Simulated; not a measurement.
Theory: DFT PBE, scalar-relativistic, plane waves, PAW. Several structures of Cs3Pt were relaxed, and the powder pattern of one of them was computed from 10° to 70° in 2θ (λ = 1.5406 Å; lines under 1 % are left out).

Cu Kα1 powder pattern (kinematic, no thermal factors).
2θ (°) (relative intensity): 17.19 (2), 19.87 (1), 28.25 (100), 33.26 (2), 40.38 (19), 50.01 (41), 58.43 (13), 66.14 (18)

Question: Which structure gives it?
A. Space group R-3c (No. 167), trigonal, a = 8.961 Å, c = 23.694 Å. Around Cs lie 2 Pt at 3.41 Å, 8 Cs at 4.82–4.83 Å and 2 Cs at 5.30 Å; Pt has 6 Cs at 3.41 Å.
B. Space group Im-3m (No. 229), cubic, a = 7.495 Å. Around Cs lie 2 Pt at 3.75 Å, 4 Cs at 3.75 Å, 4 Pt at 5.30 Å and 8 Cs at 5.30 Å; around Pt lie 6 Cs at 3.75 Å.
C. Space group Fm-3m (No. 225), cubic, a = 8.928 Å. Around Cs on a site of symmetry m-3m lie 8 Cs at 3.87 Å and 6 Pt at 4.46 Å; around Cs on a site of symmetry -43m lie 4 Cs at 3.87 Å, 4 Pt at 3.87 Å and 6 Cs at 4.46 Å; Pt has 8 Cs at 3.87 Å and 6 Cs at 4.46 Å.

Answer: C. Its strongest line, at 2θ = 28.25°, has d = λ/(2 sin θ) = 3.157 Å and is the (2 2 0) reflection of the conventional Fm-3m cell with a = 8.928 Å. The others have their strongest lines at 13.6° (A); 23.7° (B).

The cells needn't be stable.
